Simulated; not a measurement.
The calculation used DFT PBE, scalar-relativistic, plane waves, PAW. All cells share a 420 eV cutoff and Γ-centred k meshes spaced about 0.3 Å⁻¹ or finer (0.25 for metals, 2π included). No spin polarisation in the final relaxations.

These are static total energies at zero pressure. All come from trial cells, and lower structures may exist.

Task: These unrelaxed guesses for BeCd3S4 are each relaxed within their symmetry. Order them by the energy at which they end, lowest first.
A.

```xyz
8
Lattice="5.7294 0.0000 0.0000 0.0000 5.7294 0.0000 0.0000 0.0000 5.7294" Properties=species:S:1:pos:R:3 pbc="T T T"
Be    0.0000    0.0000    0.0000
Cd    2.8647    0.0000    0.0000
Cd    0.0000    0.0000    2.8647
Cd    0.0000    2.8647    0.0000
S     1.4257    1.4257    1.4257
S     4.3037    4.3037    1.4257
S     4.3037    1.4257    4.3037
S     1.4257    4.3037    4.3037
```

B.

```xyz
8
Lattice="3.8800 0.0000 0.0000 0.0000 3.8800 0.0000 0.0000 0.0000 11.0000" Properties=species:S:1:pos:R:3 pbc="T T T"
Be    0.0000    0.0000    0.0000
Cd    0.0000    0.0000    5.5000
Cd    1.9400    1.9400    2.5850
Cd    1.9400    1.9400    8.4150
S     0.0000    1.9400    0.9900
S     1.9400    0.0000   10.0100
S     0.0000    1.9400    6.9300
S     1.9400    0.0000    4.0700
```

C.

```xyz
16
Lattice="7.7500 0.0000 0.0000 0.0000 6.7100 0.0000 0.0000 0.0000 6.3800" Properties=species:S:1:pos:R:3 pbc="T T T"
Be    0.0000    5.5914    0.0000
Be    3.8750    1.1186    3.1900
Cd    5.8125    4.4736    3.1900
Cd    1.9375    4.4736    3.1900
Cd    0.0000    1.1186    3.1900
Cd    1.9375    2.2364    0.0000
Cd    5.8125    2.2364    0.0000
Cd    3.8750    5.5914    0.0000
S     0.0000    5.5357    2.2011
S     0.0000    0.9729    5.5506
S     1.8600    4.5628    5.5506
S     5.8900    4.5628    5.5506
S     3.8750    1.1743    5.3911
S     3.8750    5.7370    2.3606
S     2.0150    2.1472    2.3606
S     5.7350    2.1472    2.3606
```

D.

```xyz
8
Lattice="5.4900 0.0000 0.0000 0.0000 5.4900 0.0000 0.0000 0.0000 5.4900" Properties=species:S:1:pos:R:3 pbc="T T T"
Be    0.0000    0.0000    0.0000
Cd    2.7450    0.0000    2.7450
Cd    0.0000    2.7450    2.7450
Cd    2.7450    2.7450    0.0000
S     4.2602    4.2602    1.2298
S     4.2602    1.2298    4.2602
S     1.2298    4.2602    4.2602
S     1.2298    1.2298    1.2298
```

Result: C (ends in Pmn2_1, 0 meV/atom), D (ends in P-43m, 26 meV/atom), B (ends in P-4m2, 54 meV/atom), A (ends in P-43m, 124 meV/atom).

Cells relaxed within their symmetry can be saddle points. Some structure types and database cells were kept out of the candidates from the start, so a known form may be missing.

Cost: 8 of the runs behind this (PBE cell relaxation; inputs of 8 to 16 atoms) needed 7.1 s to 5.2 min of wall time each (median 69 s), on one thread of Intel Xeon Platinum 8259CL (Skylake/Cascade Lake). Launch command: `dft run input.yaml --threads 1 --pin off --max-ram 2560MiB --backend cpu --events-out ev --progress --plain --runs-dir out`. The hosts were shared, so the times are rough. The program was a development build.
